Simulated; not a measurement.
# Calculated with an electronic-structure code: La2MgPd2, settings compared

Launch command:

```bash
dft run input.yaml --threads 1 --pin off --max-ram 2560MiB --backend cpu --events-out ev --progress --plain --runs-dir out
```

input.yaml:

```yaml
crystal:
  lattice:
    - [7.905884, 0.0, 0.0]
    - [0.0, 7.905884, 0.0]
    - [0.0, 0.0, 3.945374]
  atoms:
    - { symbol: Mg, position: [0.0, 0.0, 0.0] }
    - { symbol: Mg, position: [0.5, 0.5, 0.0] }
    - { symbol: Pd, position: [0.36806, 0.86806, 0.0] }
    - { symbol: Pd, position: [0.13194, 0.36806, 0.0] }
    - { symbol: Pd, position: [0.63194, 0.13194, 0.0] }
    - { symbol: Pd, position: [0.86806, 0.63194, 0.0] }
    - { symbol: La, position: [0.16867, 0.66867, 0.5] }
    - { symbol: La, position: [0.33133, 0.16867, 0.5] }
    - { symbol: La, position: [0.83133, 0.33133, 0.5] }
    - { symbol: La, position: [0.66867, 0.83133, 0.5] }
  symmetry: { tolerance: 0.0003 }
kpoints:
  mp_grid: { grid: [3, 3, 5], shift: [0, 0, 0] }
magnetization:
  spin_polarized: false
scf:
  occupations: { method: fermi_dirac }
hamiltonian:
  pseudopotentials: { kind: paw }
  xc: pbe
basis:
  ecutwfc: 420
output:
  forces: true
  stress: true
  eigenvalues: true
```

Origin of the cell: a known structure type with other elements, at an estimated volume, so it need not be a known compound.

The smearing width isn't typed, so it takes its default of 0.1 eV.

Output of this run (shortened):

```
Pseudopotentials: kind: paw
Pseudopotential: Mg, paw, valence charge 10, recommended cutoff 420 eV (normal), Mg.paw
Pseudopotential: Pd, paw, valence charge 18, recommended cutoff 420 eV (normal), Pd.paw
Pseudopotential: La, paw, valence charge 11, recommended cutoff 420 eV (normal), La.paw
Functional definition: PBE
  exchange = pbe_x(kappa = kappa, mu = beta*pi^2/3)
  correlation = pbe_c(beta = beta)
Crystal: 10 atoms, lattice volume = 246.598 Å³
Basis set: ecut = 420 eV, 4885 PW (Γ), exchange–correlation on 108×108×54 points (8 copies of the dense FFT grid, shifted against one another)
Bands: 82, of which v1, the nominal top of the filled ones, is band 68 counted from 1 (67 counted from 0)
Symmetry: 16 space group operations
Space group: P4/mbm (ITA 127), of the structure as read, at distance tolerance 1.9e-3 Å
[… 7 lines left out …]
Initial density: superposition of atomic densities (neutral atoms: chi_scale 0, normalization atom), corrected by the library's trained network
Functional: x = pbe(κ = 0.804, μ = 0.219515), c = pbe(β = 0.066725)
SCF iter   1: F=—  HF=-56746.657533 eV  Δρ=2.83e-3  dr2=2.23e-2
SCF iter   2: F=—  HF=-56746.667552 eV  Δρ=1.62e-3  dr2=9.48e-3
SCF iter   3: F=—  HF=-56746.667116 eV  Δρ=1.10e-3  dr2=4.05e-3
SCF iter   4: F=—  HF=-56746.666403 eV  Δρ=2.46e-4  dr2=2.47e-4
SCF iter   5: F=—  HF=-56746.666359 eV  Δρ=9.06e-5  dr2=1.68e-5
SCF iter   6: F=—  HF=-56746.666550 eV  Δρ=2.29e-5  dr2=1.41e-6
SCF iter   7: F=—  HF=-56746.666550 eV  Δρ=6.59e-6  dr2=1.24e-7
SCF iter   8: F=-56746.666550 eV  HF=-56746.666550 eV  Δρ=2.23e-6  dr2=1.51e-8
SCF 1 converged in 8 iterations: F = -56746.666550 eV  dr2 = 1.51e-8
SCF converged after 8 iterations
Free energy (F): -56746.666550 eV
Harris-Foulkes:  -56746.666550 eV  (|F-HF|=7.02e-9)
Internal energy: -56746.421662 eV  (E = F + TS)
E sigma→0 (E₀):  -56746.544106 eV
Entropy (-TS):   -0.244888 eV (-24.489 meV/atom)
Fermi energy:    12.601656 eV
--- Per-component energies (eV) ---
  E_band       = -1796.254719
  E_kinetic    = 2990.028820
  E_local      = -15435.566838  (includes V_loc(G=0)·N_el)
  E_nonlocal   = 1437.480336
  E_hartree    = 6182.150194
  E_xc         = -1294.029962
  E_vxc        = -1516.524689  (∫ρ·V_xc dr)
  E_paw        = -37254.411560  (= ΣΔE_a)
  E_vpaw       = -1635.985897  (= ΣTr[D̂ρ^β])
  E_aug_tail   = 0.000754  (compensation charges beyond the density's cutoff)
  E_ewald      = -13372.073405
  E_smearing   = -0.244888  (= −TS)
  Σ components = -56746.666550   (vs F -56746.666550, Δ=0.00e0)
--- Forces (eV/Å), atoms counted from 1 ---
  atom   1  Mg     0.000000     0.000000     0.000000
  atom   2  Mg     0.000000    -0.000000     0.000000
  atom   3  Pd    -0.038946    -0.038946     0.000000
[… 2 lines left out …]
  atom   6  Pd    -0.038946     0.038946     0.000000
  atom   7  La     0.067922     0.067922     0.000000
  atom   8  La    -0.067922     0.067922     0.000000
  atom   9  La    -0.067922    -0.067922     0.000000
  atom  10  La     0.067922    -0.067922     0.000000
  max |Σ_I F_I| component: 1.39e-17 eV/Å
--- Stress (GPa, compression-positive) ---
        1.734070       0.000000       0.000000
        0.000000       1.734070       0.000000
        0.000000       0.000000       2.606766
  P = ⅓ Tr σ = 2.0250 GPa (20.250 kbar)
```

The same input was run again with these changes:

1. `hamiltonian.hubbard` default → { sites: [{ species: La, l: f, u_eff: 3.0 }], double_counting: amf }; `crystal.symmetry` { tolerance: 0.0003 } → { detect: false }
2. `basis.ecutrho_ratio` default → 4; `scf.eigensolver.kind` default → davidson
3. `scf.initial_density.chi_scale` default → 0.1; `scf.occupations.width` default → 0.05

| run | end | SCF iterations | P (GPa) | max force component (eV/Å) | moment (μB) | ΔE(σ→0) (meV/atom) |
| --- | --- | --- | --- | --- | --- | --- |
| base | converged | 8 | 2.02 | 0.068 | – | 0 |
| 1 | converged | 14 | 2.02 | 0.069 | – | – |
| 2 | converged | 8 | 2.02 | 0.068 | – | 0.00 |
| 3 | converged | 13 | 1.94 | 0.066 | – | 0.78 |

Energies are compared only where functional, datasets, charge and starting cell are the same.

Caveats of the base run: no spin-orbit coupling, though heavy elements are present; the k mesh is coarse if the cell is a metal.

The base run ran for 16 s of wall time on 1 CPU thread(s) of a shared host, from the program's own first density.
